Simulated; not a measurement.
SO₃ — S-33 NMR of the central transition

Cell: a structure deposited in the COD whose atoms were relaxed with PBE, the cell held.

Space group P2_1/c (No. 14); a = 6.2000, b = 4.0600, c = 9.3100 Å, β = 109.83°.

```
site  Wyckoff  site symmetry       x       y       z
   S       4e              1  0.1794  0.0343  0.2932
  O5       4e              1  0.0035  0.2843  0.1675
  O9       4e              1  0.2852  0.2029  0.4333
 O13       4e              1  0.2944  0.8654  0.2066
```

One atom of each set is listed.

Level of theory: DFT, r2SCAN, plane waves and PAW, scalar-relativistic, 500 eV cutoff, Γ-centred 4×5×3 k-points, Fermi–Dirac smearing 0.02 eV.

S-33 has I = 3/2 and Q = -69.40 mb (Pyykkö 2018); at 11.7 T its Larmor frequency is ν₀ = 38.3 MHz. Only the quadrupole interaction is simulated: positions count from each site's isotropic chemical shift, and shift anisotropy, dipolar and J coupling are left out.

(1) Give C_Q, η, the quadrupolar product P_Q = |C_Q|(1 + η²/3)^½, the second-order isotropic shift and the breadth of the pattern (static powder) for each S site.

Answers

(1) 

| site | first shell | C_Q (MHz) | η | P_Q (MHz) | δ_QIS (ppm) | breadth (kHz) |
| --- | --- | --- | --- | --- | --- | --- |
| S | 4 O at 1.42–1.65 Å | 17.4 | 0.41 | 17.9 | -5464 | 1412 |

δ_QIS = −(ν_Q²/30ν₀²)[I(I+1) − 3/4](1 + η²/3) × 10⁶ ppm with ν_Q = 3|C_Q|/[2I(2I−1)]; it falls as 1/B₀² in ppm, and the breadth as 1/B₀ in kHz.

With ν_Q/ν₀ up to 0.23, terms beyond second order are no longer negligible.

At this cell the principal stresses reach 5 GPa in size with r2SCAN, which can matter for small gradients. The largest force is 0.9 eV/Å, so the atoms aren't at the calculated equilibrium and relaxing them would move these values.

Run time: the run behind this (16 atoms in its input) took 57 s on one thread of Arm Neoverse V1. Command: `dft run input.yaml --threads 1 --pin off --max-ram 3072MiB --backend cpu --events-out ev --progress --plain --runs-dir out`. The host was shared, and the program was a development build.
